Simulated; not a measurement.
# Relaxation of LaSi2Ir3, part 2 of 2

Wanted: the geometry at rest of LaSi2Ir3 (a known structure type filled with other elements, at an estimated volume), relaxing cell and atoms at 20 GPa, and its electronic structure there.

DFT, PBE, with U = 6.1 eV and J = 0.5 eV on La f, spin-orbit coupling, plane waves, PAW. Relaxing cell and atoms at 20 GPa. The steps go on from the part before.

## 3. The log goes on

The log, continued:

```text
relax step   3: F+E_penalty+E_count = -43432.72984531 eV  Δ(F+E_penalty+E_count) = -2.898e-1 eV  max|allowed force component| = 7.733e-4 eV/Å  Δτ_max = 0.0001 Å  P = +26.656 GPa  Ω = 92.549 Å³  energy of the carried Pulay correction = +2.978e-3 eV  (7 SCF iters, dr2 threshold 6.00e-7 eV, accepted)
[... 14 lines left out ...]
relax step   4: F+E_penalty+E_count = -43433.07556802 eV  Δ(F+E_penalty+E_count) = -3.457e-1 eV  max|allowed force component| = 3.328e-4 eV/Å  Δτ_max = 0.0000 Å  P = +19.104 GPa  Ω = 94.550 Å³  energy of the carried Pulay correction = +2.430e-3 eV  (6 SCF iters, dr2 threshold 6.00e-7 eV, accepted)
[... 13 lines left out ...]
relax step   5: F+E_penalty+E_count = -43433.07789270 eV  Δ(F+E_penalty+E_count) = -2.325e-3 eV  max|allowed force component| = 2.468e-4 eV/Å  Δτ_max = 0.0000 Å  P = +19.649 GPa  Ω = 94.466 Å³  energy of the carried Pulay correction = +2.428e-3 eV  (5 SCF iters, dr2 threshold 6.00e-7 eV, accepted)
[... 11 lines left out ...]
relax step   6: F+E_penalty+E_count = -43433.06400002 eV  Δ(F+E_penalty+E_count) = +1.389e-2 eV  max|allowed force component| = 3.533e-4 eV/Å  Δτ_max = 0.0000 Å  P = +20.023 GPa  Ω = 94.353 Å³  energy of the carried Pulay correction = +2.462e-3 eV  (4 SCF iters, dr2 threshold 6.00e-7 eV, accepted)
[... 13 lines left out ...]
relax step   7: F+E_penalty+E_count = -43433.06900371 eV  Δ(F+E_penalty+E_count) = -5.004e-3 eV  max|allowed force component| = 3.563e-4 eV/Å  Δτ_max = 0.0000 Å  P = +20.211 GPa  Ω = 94.353 Å³  stress off target by 5.22e-1 GPa  SCF on the basis re-selected at this cell (its energy is not comparable with the rows above)  (7 SCF iters)
[... 10 lines left out ...]
relax step   8: F+E_penalty+E_count = -43433.07664897 eV  Δ(F+E_penalty+E_count) = -7.645e-3 eV  max|allowed force component| = 2.593e-4 eV/Å  Δτ_max = 0.0000 Å  P = +20.004 GPa  Ω = 94.412 Å³  energy of the carried Pulay correction = -1.748e-5 eV  (3 SCF iters, dr2 threshold 6.00e-7 eV, accepted)
[... 10 lines left out ...]
relax step   9: F+E_penalty+E_count = -43433.07647795 eV  Δ(F+E_penalty+E_count) = +1.710e-4 eV  max|allowed force component| = 2.615e-4 eV/Å  Δτ_max = 0.0000 Å  P = +20.003 GPa  Ω = 94.411 Å³  energy of the carried Pulay correction = -1.641e-5 eV  (4 SCF iters, dr2 threshold 6.55e-9 eV, accepted)
Projection manifold: j_resolved (fully-relativistic pseudo-atomic orbitals)
iter 1 solved again at ethr=2.86e-7 eV; its pass at ethr=3.10e-3 eV (dr2=2.01e-4 eV) is discarded
SCF iter   1: F=—  HF=-43433.076525 eV  |F-HF|=—  |Δ(HF+E_count)|=         —  Δρ=4.86e-6  dr2=5.59e-9  dr2_m=0.00e0 (ungated)  ethr=2.86e-7  |M|=0.00e0 ∫|m|=0.00e0 μB  |m|>n=0.0e0 m-floor=0.0e0 τ_xc=0.0e0  β_m=0.30  ⟨swp⟩=4.0  Hψ=19025  notcnv=0
eigensolver tolerance schedule: the retry pair's looser diagonalisation over-reported the residual by 35877.40 of it (diagonalisation noise at an unbounded share of the residual, at the tolerance the schedule requests for it); recorded, not acted on — ethr = c·dr2/N_el stays at c = 1.0e-1
preconditioner: auto → Kerker (q_TF=auto, 2.596 Å⁻¹)  [metal: Δε(μ)=0.018 eV  Ē_g=8.578 eV  σ=0.128 eV  W_gap=0.12  n_scr=26 (ndim 8)  ℏωp=25.3 eV  f_vac=0.000  D(μ)=2.70/eV (n_scr^D=20)]
spin=Noncollinear: Kerker preconditioning applied to the charge; magnetization (m_x, m_y, m_z) channels mix plain (no charge-response kernel on spin).
SCF iter   2: F=—  HF=-43433.076515 eV  |F-HF|=—  |Δ(HF+E_count)|=   9.39e-6  S|Δr|=    0.00e0  Δρ=3.46e-6  dr2=3.18e-9  dr2_m=0.00e0 (ungated)  ethr=7.98e-12  |M|=0.00e0 ∫|m|=0.00e0 μB  |m|>n=0.0e0 m-floor=0.0e0 τ_xc=0.0e0  β_m=0.65  ⟨swp⟩=4.0  Hψ=7133  notcnv=0
SCF iter   3: F=—  HF=-43433.076515 eV  |F-HF|=—  |Δ(HF+E_count)|=  6.11e-10  S|Δr|=    0.00e0  Δρ=7.12e-7  dr2=6.19e-10  dr2_m=0.00e0 (ungated)  ethr=4.54e-12  |M|=0.00e0 ∫|m|=0.00e0 μB  |m|>n=0.0e0 m-floor=0.0e0 τ_xc=0.0e0  β_m=0.64  ⟨swp⟩=2.6  Hψ=4301  notcnv=0
SCF iter   4: F=—  HF=-43433.076515 eV  |F-HF|=—  |Δ(HF+E_count)|=  5.82e-11  S|Δr|=    0.00e0  Δρ=3.35e-7  dr2=1.41e-10  dr2_m=0.00e0 (ungated)  ethr=1.00e-12  |M|=0.00e0 ∫|m|=0.00e0 μB  |m|>n=0.0e0 m-floor=0.0e0 τ_xc=0.0e0  β_m=0.82  ⟨swp⟩=1.1  Hψ=2465  notcnv=0
SCF iter   5: F=-43433.076515 eV  HF=-43433.076515 eV  |F-HF|=7.28e-12  |Δ(HF+E_count)|=  1.46e-11  S|Δr|=    0.00e0  Δρ=1.13e-7  dr2=2.07e-11  dr2_m=0.00e0 (ungated)  ethr=1.00e-12  |M|=0.00e0 ∫|m|=0.00e0 μB  |m|>n=0.0e0 m-floor=0.0e0 τ_xc=0.0e0  ⟨swp⟩=11.1  Hψ=13301  notcnv=0
SCF 10 converged in 5 iterations: F = -43433.076515 eV  dr2 = 2.07e-11
relax step  10: F+E_penalty+E_count = -43433.07651550 eV  Δ(F+E_penalty+E_count) = -3.755e-5 eV  max|allowed force component| = 2.696e-4 eV/Å  Δτ_max = 0.0000 Å  P = +20.002 GPa  Ω = 94.411 Å³  stress off target by 4.15e-3 GPa  SCF on the basis re-selected at this cell (its energy is not comparable with the rows above)  (5 SCF iters)
basis re-selected at this cell: Δ(F+E_penalty+E_count) = -3.755e-5 eV, ΔP = -0.001 GPa vs the last step (what re-selecting the basis moved, of the pressure what is left beyond the Pulay correction that the steps carried, after the strain that the cell walked since its last selection, with what the two solves' SCF thresholds leave and, on support functions, any second-order correction that the steps lacked; it is no measure of the basis error at this ecutwfc). This SCF's stress stands 4.15e-3 GPa from its target on what of the cell is left free (relax.cell.stress_tol is 5.00e-2 GPa) and its largest allowed force component is 2.70e-4 eV/Å (relax.f_tol is 3.00e-2 eV/Å): within both
SCF converged after 5 iterations
Stability not checked: this state was not tested for a lower state beside it, because cold or Methfessel-Paxton smearing, or corrected tetrahedra, fill the levels in a way that the test cannot read (fill_not_monotonic; see scf.lower_state_search)
Magnetization: |M| = 0.0000 μB,  M = (+0.0000, +0.0000, +0.0000) μB
Absolute magnetization: 0.0000 μB (∫|m|)
  site 0: m = (+0.0000, +0.0000, +0.0000) μB, |m| = 0.0000 μB  (R = 0.99 Å)
  site 1: m = (+0.0000, +0.0000, +0.0000) μB, |m| = 0.0000 μB  (R = 0.99 Å)
  site 2: m = (+0.0000, +0.0000, +0.0000) μB, |m| = 0.0000 μB  (R = 0.99 Å)
  site 3: m = (+0.0000, +0.0000, +0.0000) μB, |m| = 0.0000 μB  (R = 0.99 Å)
  site 4: m = (+0.0000, +0.0000, +0.0000) μB, |m| = 0.0000 μB  (R = 0.99 Å)
  site 5: m = (+0.0000, +0.0000, +0.0000) μB, |m| = 0.0000 μB  (R = 1.31 Å)
Free energy (F): -43433.076515 eV
Harris-Foulkes:  -43433.076515 eV  (|F-HF|=7.28e-12)
Internal energy: -43433.070386 eV  (E = F + TS)
E sigma→0 (E₀):  -43433.074983 eV
Entropy (-TS):   -0.006129 eV (-1.022 meV/atom)
Fermi energy:    19.372716 eV
--- Per-component energies (eV) ---
  E_band       = -432.505750
  E_kinetic    = 2167.508897
  E_local      = -5301.813421  (includes V_loc(G=0)·N_el)
  E_nonlocal   = 338.223593
  E_hartree    = 2138.516675
  E_xc         = -1065.096727
  E_vxc        = -1156.963911  (∫ρ·V_xc dr)
  E_hubbard    = 0.339261  (on-site DFT+U / exact-exchange correction)
  E_vhub       = 0.336083  (the Hubbard potential's part of the band-sum identity)
  E_paw        = -34193.883450  (= ΣΔE_a)
  E_vpaw       = -756.830338  (= ΣTr[D̂ρ^β])
  E_aug_tail   = 0.000209  (compensation charges beyond the density's cutoff)
  E_ewald      = -7516.865423
  E_smearing   = -0.006129  (= −TS)
  E_closure    = 0.000000  (closes the sum)
  Σ components = -43433.076515   (vs F -43433.076515, Δ=0.00e0)
--- DFT+U+J on-site energies (Liechtenstein; fll double counting; per corrected site; eV) ---
  site 5 (l=f): U=6.1000  J=0.5000  Tr N=0.1223  E_int=0.040572  E_dc=-0.298689  E_U=0.339261
--- Hubbard shell moments (per corrected site; Tr N, ν in electrons; μ in μ_B) ---
  shell 0: Tr N=0.1223  μ_S=(+0.0000, -0.0000, +0.0000)  μ_L=(+0.0000, +0.0000, -0.0000)  μ=(+0.0000, +0.0000, -0.0000)  ν=0.0015 along (+0.000, +0.000, +1.000)
--- Forces (eV/Å), atoms counted from 1 ---
  atom   1  Si     0.00013697    -0.00006970     0.00000000
  atom   2  Si     0.00013697     0.00006970     0.00000000
  atom   3  Ir     0.00003074     0.00000000     0.00000000
  atom   4  Ir    -0.00001746     0.00002779     0.00000000
  atom   5  Ir    -0.00001746    -0.00002779     0.00000000
  atom   6  La    -0.00026952     0.00000000     0.00000000
  max |Σ_I F_I| component: 2.42e-7 eV/Å
--- Stress (GPa, compression-positive) ---
       20.004148       0.000000       0.000000
        0.000000      20.002341       0.000000
        0.000000       0.000000      20.000766
  P = ⅓ Tr σ = 20.0024 GPa (200.024 kbar)
--- Band table (eV; the first three rows and the last of 28) ---
  k-point 0: bands = ["-72.7784", "-72.7784", "-72.7477", "-72.7477", "-72.7477", "-72.7477", "-39.7452", "-39.7452", "-39.7364", "-39.7364", "-39.6523", "-39.6523", "-26.6168", "-26.6168", "-26.3707", "-26.3707", "-26.2780", "-26.2780", "-26.1867", "-26.1867", "-26.0068", "-26.0068", "-25.9985", "-25.9985", "-13.2386", "-13.2386", "1.3507", "1.3507", "3.5408", "3.5408", "4.0249", "4.0249", "6.7581", "6.7581", "11.7100", "11.7100", "11.7557", "11.7557", "11.8887", "11.8887", "12.1521", "12.1521", "12.4476", "12.4476", "14.0819", "14.0819", "14.2433", "14.2433", "14.3437", "14.3437", "15.0285", "15.0285", "15.3108", "15.3108", "17.4353", "17.4353", "17.4527", "17.4527", "17.8512", "17.8512", "18.1560", "18.1560", "18.2056", "18.2056", "18.3757", "18.3757", "18.4244", "18.4244", "18.7804", "18.7804", "20.5373", "20.5373", "20.8966", "20.8966", "21.5166", "21.5166", "21.9628", "21.9628", "23.4235", "23.4235", "23.4816", "23.4816", "23.7371", "23.7371"]
  k-point 1: bands = ["-72.7782", "-72.7782", "-72.7475", "-72.7475", "-72.7475", "-72.7475", "-39.7455", "-39.7455", "-39.7368", "-39.7368", "-39.6529", "-39.6529", "-26.6175", "-26.6175", "-26.3710", "-26.3710", "-26.2809", "-26.2809", "-26.1903", "-26.1903", "-26.0084", "-26.0084", "-25.9984", "-25.9984", "-13.2194", "-13.2194", "1.3150", "1.3150", "3.5542", "3.5542", "3.8412", "3.8412", "7.0558", "7.0558", "10.7332", "10.7332", "12.0587", "12.0587", "12.0604", "12.0605", "12.3093", "12.3093", "13.4919", "13.4919", "14.2796", "14.2796", "14.3499", "14.3499", "14.4306", "14.4306", "14.8765", "14.8765", "15.0753", "15.0753", "17.1957", "17.1957", "17.4108", "17.4108", "17.7499", "17.7499", "17.8229", "17.8229", "18.0237", "18.0237", "18.3099", "18.3099", "18.6623", "18.6623", "18.9687", "18.9687", "20.6009", "20.6009", "21.0044", "21.0044", "21.3371", "21.3371", "21.3540", "21.3540", "23.0184", "23.0184", "23.0747", "23.0747", "23.7162", "23.7162"]
  k-point 2: bands = ["-72.7778", "-72.7778", "-72.7470", "-72.7470", "-72.7469", "-72.7469", "-39.7462", "-39.7462", "-39.7377", "-39.7377", "-39.6540", "-39.6540", "-26.6190", "-26.6190", "-26.3718", "-26.3718", "-26.2874", "-26.2874", "-26.1981", "-26.1981", "-26.0121", "-26.0121", "-25.9981", "-25.9981", "-13.1761", "-13.1761", "1.2168", "1.2168", "3.4959", "3.4959", "3.5852", "3.5852", "7.8940", "7.8940", "9.8441", "9.8441", "11.7294", "11.7294", "12.8694", "12.8694", "12.8834", "12.8834", "14.2468", "14.2468", "14.5691", "14.5691", "14.5996", "14.5997", "14.7976", "14.7976", "14.9762", "14.9762", "15.0632", "15.0632", "16.4675", "16.4675", "17.3453", "17.3453", "17.3752", "17.3753", "17.6780", "17.6781", "17.9440", "17.9440", "18.2424", "18.2424", "18.5526", "18.5526", "18.8116", "18.8116", "19.5636", "19.5636", "19.7645", "19.7645", "20.6268", "20.6268", "22.6099", "22.6099", "23.2462", "23.2462", "23.3284", "23.3284", "23.3553", "23.3553"]
  k-point 27: bands = ["-72.7679", "-72.7679", "-72.7569", "-72.7569", "-72.7476", "-72.7476", "-39.7420", "-39.7420", "-39.7129", "-39.7129", "-39.6838", "-39.6838", "-26.5221", "-26.5221", "-26.3953", "-26.3953", "-26.2930", "-26.2930", "-26.1610", "-26.1610", "-26.1113", "-26.1113", "-26.0297", "-26.0297", "-13.1427", "-13.1427", "1.1377", "1.1377", "3.3042", "3.3042", "3.5818", "3.5818", "9.4892", "9.4892", "10.0023", "10.0023", "11.2394", "11.2394", "12.8254", "12.8254", "13.5190", "13.5190", "14.2685", "14.2685", "14.5442", "14.5442", "14.8932", "14.8932", "15.1676", "15.1677", "15.3837", "15.3838", "15.5153", "15.5153", "15.8197", "15.8197", "16.1950", "16.1950", "16.7732", "16.7732", "16.9036", "16.9036", "17.0377", "17.0377", "17.3868", "17.3868", "17.8690", "17.8690", "18.1311", "18.1311", "18.7128", "18.7128", "20.5140", "20.5140", "21.3152", "21.3152", "22.5186", "22.5186", "22.8679", "22.8679", "23.3184", "23.3184", "23.8608", "23.8608"]
Occupation matrices written to <dir>
--- Relaxed structure (8 steps of the walk, 8 accepted, 2 SCFs on fresh bases) ---
  F+E_penalty+E_count = -43433.07651550 eV   max|allowed force component| = 2.696e-4 eV/Å   (the final SCF, on the basis selected at the relaxed cell)
  cell:  # Å, volume = 94.4110 Å³
    - [2.740636803081233, 4.74694839700778, 0.0]
    - [-2.740636803081233, 4.74694839700778, 0.0]
    - [0.0, 0.0, 3.628494832244586]
  atoms:
    - { symbol: Si, position: [0.33331530106190915, 0.33335225590429046, 0.0] }
    - { symbol: Si, position: [0.6666477440957096, 0.6666846989380909, 0.0] }
    - { symbol: Ir, position: [0.4999835058197561, 0.500016494180244, 0.5] }
    - { symbol: Ir, position: [0.49998327868327996, 1.6951227669093072e-5, 0.5] }
    - { symbol: Ir, position: [-1.6951227669009805e-5, 0.50001672131672, 0.5] }
    - { symbol: La, position: [-1.2878432985818341e-5, 1.2878432985818341e-5, 0.0] }
--- Löwdin populations: 6 sites ---
  site symbol       q [e]
     0     Si      4.0910
     1     Si      4.0910
     2     Ir     16.6899
     3     Ir     16.6900
     4     Ir     16.6900
     5     La     11.0669
  spilling = 0.009732 (of n_electrons = 70.000000)
--- Bader charges: 6 sites ---
  site symbol  charge [e]  shift [e]  m_x [muB]  m_y [muB]  m_z [muB]
     0     Si      1.1222     0.0279     0.0000     0.0000     0.0000
     1     Si      1.1222     0.0279     0.0000     0.0000     0.0000
     2     Ir     -1.2846     0.0186     0.0000     0.0000     0.0000
     3     Ir     -1.2846     0.0186     0.0000     0.0000     0.0000
     4     Ir     -1.2847     0.0186     0.0000     0.0000     0.0000
     5     La      1.6095     0.0000     0.0000     0.0000     0.0000
  estimated error of the sums over rays = 7.6e-4 e
```

Wall time 11 min (2 threads of Arm Neoverse V1, shared host); peak memory 1.4 GiB.

Step by step:

```csv
step,energy from step 1 (eV/cell),largest force component (eV/Å),pressure (GPa),volume (Å³)
1,0.0000,0.0029,9.88,100.94
2,-0.4856,0.0015,21.37,94.90
3,-0.7755,0.0008,26.66,92.55
4,-1.1212,0.0003,19.10,94.55
5,-1.1235,0.0002,19.65,94.47
6,-1.1096,0.0004,20.02,94.35
7,-1.1146,0.0004,20.21,94.35
8,-1.1223,0.0003,20.00,94.41
9,-1.1221,0.0003,20.00,94.41
10,-1.1221,0.0003,20.00,94.41
```

Step 1 is the start. Steps 7, 10 repeat the geometry before on a plane-wave basis chosen anew for that cell, so the energy can jump there without any move; the table keeps such jumps.

| input's cell | before | after | change |
| --- | --- | --- | --- |
| a (Å) | 6.012 | 5.481 | -8.8 % |
| b (Å) | 6.012 | 5.481 | -8.8 % |
| c (Å) | 3.224 | 3.628 | +12.5 % |
| volume (Å³/atom) | 16.82 | 15.74 | -6.5 % |

With a target pressure of 20 GPa the walk minimises the enthalpy, not the energy.

## 4. Density of states

States per cell by energy window, from dos.tsv and pdos.tsv (Gaussian smearing of 0.1 eV; eV from the Fermi level):

```csv
from,to,total,Ir d,La d,Si p
-4.5,-4.0,3.26,2.18,0.23,0.56
-4.0,-3.5,2.67,1.88,0.26,0.28
-3.5,-3.0,2.51,1.88,0.17,0.24
-3.0,-2.5,2.44,1.87,0.21,0.12
-2.5,-2.0,2.55,1.97,0.21,0.15
-2.0,-1.5,3.48,2.66,0.24,0.26
-1.5,-1.0,2.41,1.82,0.19,0.21
-1.0,-0.5,1.38,0.89,0.10,0.23
-0.5,0.0,0.77,0.33,0.10,0.14
0.0,0.5,1.08,0.44,0.22,0.21
0.5,1.0,1.09,0.37,0.43,0.21
1.0,1.5,2.09,0.89,0.60,0.34
```

## 5. Atomic charges

Gathered by element (positive charge: electrons given up): Löwdin charges also hold the electrons that the projection spills.

```csv
element,atoms,Bader charge (e),Bader volume (Å³),Löwdin charge (e)
Si,2,+1.12,8.9,-0.09
Ir,3,-1.28,19.3,+0.31
La,1,+1.61,18.6,-0.07
```

Löwdin charges rest on a small set of atomic orbitals that misses 1.0 % of the electrons, so they need not add up to the cell's charge and can differ from Bader's even in sign.

## 6. Fields in real space

Maps in the plane spanned by a and b at height 0.000 along c (axes of the input's cell), one cell: a runs left to right (17 points from zero), b bottom to top (17 points), 60° apart. Inside the augmentation spheres the fields are the smooth ones.

Valence density. Ten steps from '0' (0.08 e/Å³) to '9' (1.69 e/Å³), finer at the low end (step k begins (100^(k/10) - 1)/99 of the way up):
```
99996334555433699
99997434566543479
89986434566654346
56765334565565433
33443334563046543
33333334565005654
44444444566545665
55555555556666665
55666666555555555
45665356654444444
34565005654333333
33456404654333443
53345655654335676
86434566654346899
99743456654347999
99963345554336999
99985334554335899
```

ELF less spin currents. Ten even steps from '0' (0.00) to '9' (0.83):
```
22895123444321598
98996114666641169
99995114666664115
25652114542245411
11111124642324642
22111223662332663
33444433466222664
34665664346644664
34664466434665664
34662226643344443
23662332663221112
12464232464211111
21145422454112565
95114666664115999
99611466664116998
28951234443215982
02992123333212992
```

Atoms within 0.2 Å of the plane, in fractions of a and b: Si at (0.33, 0.33), Si at (0.67, 0.67), La at (1.00, 0.00).

Scans along the contacts give these minima of the density:

```csv
contact,length (Å),minimum at (fraction),density (e/Å³),ELF less spin currents
Si1–Ir5,2.407,none clear,–,–
Ir4–Ir5,2.741,0.50,0.442,0.36
La6–Si1,3.165,0.50,0.154,0.10
La6–Ir3,3.287,0.47,0.182,0.15
```

```
fraction  Si1–Ir5  Ir4–Ir5  La6–Si1  La6–Ir3
     0.2    0.287     5.59     1.67     1.65
     0.3     0.47     1.75     0.92    0.831
     0.4    0.527    0.605    0.285    0.264
     0.5    0.603    0.442    0.154    0.186
     0.6     1.04    0.605      0.2    0.309
     0.7     3.01     1.75    0.309    0.893
     0.8     6.77     5.59    0.318     4.08
```

(Smooth valence density in e/Å³ at fractions of each contact.)

## 7. Summary of results

This closing draws on all 2 parts.

```
                                                 quantity                                                                      value
                                                    moves                                                                          7
                                             largest move                                                                     0.00 Å
                     space group (0.01 Å), before / after                                                            P6/mmm / P6/mmm
                                                     cell  a = 5.481 Å, b = 5.481 Å, c = 3.628 Å, α = 90.00°, β = 90.00°, γ = 60.00°
                                                   volume                                                     15.74 Å³/atom (-6.5 %)
                                      pressure at the end                                                                  20.00 GPa
                                                character                                                                      metal
density of states, mean within 0.25 eV of the Fermi level                                                        1.3 per eV per cell
                                            Bader charges                                             Si +1.12, Ir -1.28, La +1.61 e
```

In words: The volume shrank by 6.5 %, and the atoms end where they began within the cell. The shape changed more than that tells: the edges moved by -9, -9, +13 %. With 4 symmetry operations imposed, the end may be a saddle point towards distortions that break them. Bands cross the Fermi level: a metal; within 0.25 eV of the Fermi level the density of states averages 1.3 per eV per cell, mostly Ir d (41 %), Si p (20 %) and La d (18 %). By Bader's partition La gives up most (+1.61 e) and Ir takes most (-1.28 e).

Keep in mind: started without moments under time reversal, so no moment could form; the k mesh is coarse for a cell without a gap; a Hubbard term without moments, so a magnetic state may lie lower.
